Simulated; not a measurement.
Theory: DFT PBE, scalar-relativistic, plane waves, PAW. All cells share a 420 eV cutoff and Γ-centred k meshes spaced at most about 0.3 Å⁻¹ (2π included). No spin polarisation.

The zero of energy is the elements' standard structures at the same level; no fitted shifts are applied.

These are static total energies at zero pressure. Kohn–Sham gaps at this level usually fall short of measured ones. The reference form of S is held partly by dispersion forces, which this level lacks.

The competitors are the elements and 10 reference phases of this chemical system (from databases or known types, among them Cd2S, CdS, CdS2, Zn3Cd, Zn3CdS4, ZnCd3S4, ZnCdS2, ZnS), relaxed at the same level; other known phases may be missing.

Question: Find a crystal containing Zn, Cd and S that lies within 0.1 eV/atom of the hull of database phases or under it, with a gap near 1.4 eV.

Answer: Zn₂CdS₃, space group P3m1 (No. 156), at -0.741 eV/atom against the elements, with a gap of 1.41 eV on its mesh. Zn on its first site has 4 S at 2.35–2.40 Å; Zn on its second site has 4 S at 2.35–2.40 Å; Cd is surrounded by 4 S at 2.51–2.55 Å; around S on its first site lie 4 Zn at 2.35–2.40 Å; 2 more sites not described.

```xyz
6
Lattice="3.9508 0.0000 0.0000 -1.9754 3.4215 0.0000 0.0000 0.0000 9.7749" Properties=species:S:1:pos:R:3 pbc="T T T"
Zn    0.0000    2.2810    9.6923
Zn    1.9754    1.1405    6.6021
Cd    0.0000    0.0000    3.2146
S     0.0000    2.2810    7.3385
S     1.9754    1.1405    4.2568
S     0.0000    0.0000    0.6642
```

The lowest competing mixture:

| phase | space group | source | share of atoms | ΔE_f (eV/atom) |
| --- | --- | --- | --- | --- |
| CdS | P6_3mc (No. 186) | COD | 0.3333 | -0.660 |
| ZnS | F-43m (No. 216) | COD | 0.6667 | -0.822 |

The candidate lies 27 meV/atom above it. The candidate matches no cell in the subsets of the Crystallography Open Database and the Materials Project at hand. Such a margin is small enough for a metastable phase. Whether it is a true minimum wasn't tested by phonons. Other answers may fit too; this one was computed.
